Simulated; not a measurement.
All numbers below come from DFT PBE, scalar-relativistic, plane waves, PAW. All cells share a 420 eV cutoff and Γ-centred k meshes spaced at most about 0.3 Å⁻¹ (about 0.25 or finer for metals, 2π included). No spin polarisation.

Temperature and zero-point effects are left out.

Question: Which of these relaxed structures of Ti3Si4Ni is the lowest in energy?
A.

```
CELL_PARAMETERS angstrom
3.64328 0.00000 0.00000
0.00000 6.83407 0.00000
0.00000 0.00000 4.59716
ATOMIC_POSITIONS crystal
Ti 0.00000 0.50000 0.13127
Ti 0.50000 0.00000 0.48992
Ti 0.00000 0.00000 0.00000
Si 0.00000 0.72459 0.60210
Si 0.00000 0.27541 0.60210
Si 0.50000 0.25391 0.98489
Si 0.50000 0.74609 0.98489
Ni 0.50000 0.50000 0.61083
```

B.

```
CELL_PARAMETERS angstrom
4.66701 0.00000 0.00000
0.00000 4.66701 0.00000
0.00000 0.00000 5.21525
ATOMIC_POSITIONS crystal
Ti 0.00000 0.50000 0.36614
Ti 0.50000 0.00000 0.36614
Ti 0.00000 0.00000 0.62239
Si 0.00000 0.50000 0.86856
Si 0.50000 0.00000 0.86856
Si 0.00000 0.00000 0.11754
Si 0.50000 0.50000 0.13492
Ni 0.50000 0.50000 0.65574
```

C.

```
CELL_PARAMETERS angstrom
4.79910 0.00000 0.00000
0.01657 4.85954 0.00000
1.09464 0.58905 4.82764
ATOMIC_POSITIONS crystal
Ti 0.36195 0.17577 0.35526
Ti 0.78717 0.25959 0.69235
Ti 0.69502 0.65420 0.06963
Si 0.61966 0.76279 0.57363
Si 0.88510 0.13201 0.19110
Si 0.15643 0.67001 0.35475
Si 0.25234 0.42131 0.86612
Ni 0.24233 0.92433 0.89717
```

Answer: C. The next of these, A, lies 84 meV/atom higher. Forms: C P1; A Pmm2; B P4mm. Counting Si atoms around Ni and Ti (those within 1.25 times the shortest such distance or 1.15 times the sum of covalent radii, 1.27 where that leaves under three; a slash parts the counts of unlike sites): C has Ti 7/8, Ni 5; A has Ti 6/8, Ni 6; B has Ti 6, Ni 6. C holds Si–Si chains (shortest 2.43 Å); A holds Si–Si chains (shortest 2.54 Å) (bonds between like non-metal atoms; other contacts aren't counted). Origin: A and B, invented; C, invented, then shaken at random and relaxed again.

A magnetic state wasn't ruled out in cells without spin, among them P1. Cells relaxed within their symmetry can be saddle points. Some structure types and database cells were kept out of the candidates from the start, so a known form may be missing.
